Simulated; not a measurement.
Notes on RhO4

```
CELL_PARAMETERS angstrom
0.00000 4.30094 2.71276
0.00000 -4.30094 2.71276
4.34702 0.00000 -2.71276
ATOMIC_POSITIONS crystal
O 0.28900 0.02500 0.31400
O 0.71100 0.97500 0.68600
O 0.72500 0.96100 0.18600
O 0.77500 0.53900 0.81400
O 0.78800 0.50600 0.31600
O 0.19000 0.47200 0.68400
O 0.22200 0.44000 0.18400
O 0.25600 0.03800 0.81600
Rh 0.99500 0.99500 0.00000
Rh 0.74500 0.24500 0.50000
```

Method: r2SCAN, no spin polarisation; PAW, plane waves to 500 eV, 6×6×6 Γ-centred mesh, fermi-dirac occupations (width 0.0171 eV), atoms fixed.

Question: Metal or insulator?

Answer: It is a metal, with about 7.5 states/eV a cell as the mean within 0.25 eV of the Fermi level, mostly O p (78 %) and Rh d (20 %).

Question: Is it stable against the elements?

Answer: 0.39 eV an atom against the elements' usual phases (free molecules for gases, crystals otherwise, with no correction for O₂ or N₂), so at this geometry it isn't bound against them. Relaxing would lower it.

Question: What do density and ELF say about some of the short contacts?

Answer: O–Rh at 1.78 Å: least valence density 1.41 e/Å³ and ELF 0.28 there. Both are smooth PAW fields, read partly inside the augmentation spheres.

Question: What does the stress say?

Answer: The pressure is 19.1 GPa (compression positive), so with the atoms held at these fractions the cell would first expand; the forces are large, so a full relaxation may end otherwise. The principal stresses 7.8, 21.4, 28.1 GPa differ, so its shape would change too.

Question: Where is the largest force?

Answer: The largest is on O1 (and as large on other atoms): 2.32 eV/Å, components (1.63, 1.33, -0.97). It makes 154° with the line to a nearest neighbour, Rh9 at 1.78 Å, pointing away from it.

Origin: a known structure type with other elements, at an estimated volume, so it need not be a known compound. Caveats: many states at the Fermi level without spin polarisation, so a magnetic state may lie lower; atoms or cell far from equilibrium.

Cost: 100 s on 1 thread of Intel(R) Xeon(R) 6975P-C (Granite Rapids) (shared host), peak memory 0.8 GiB (start from a saved density). The time holds forces, stress, Bader, DOS, bands, ELF.
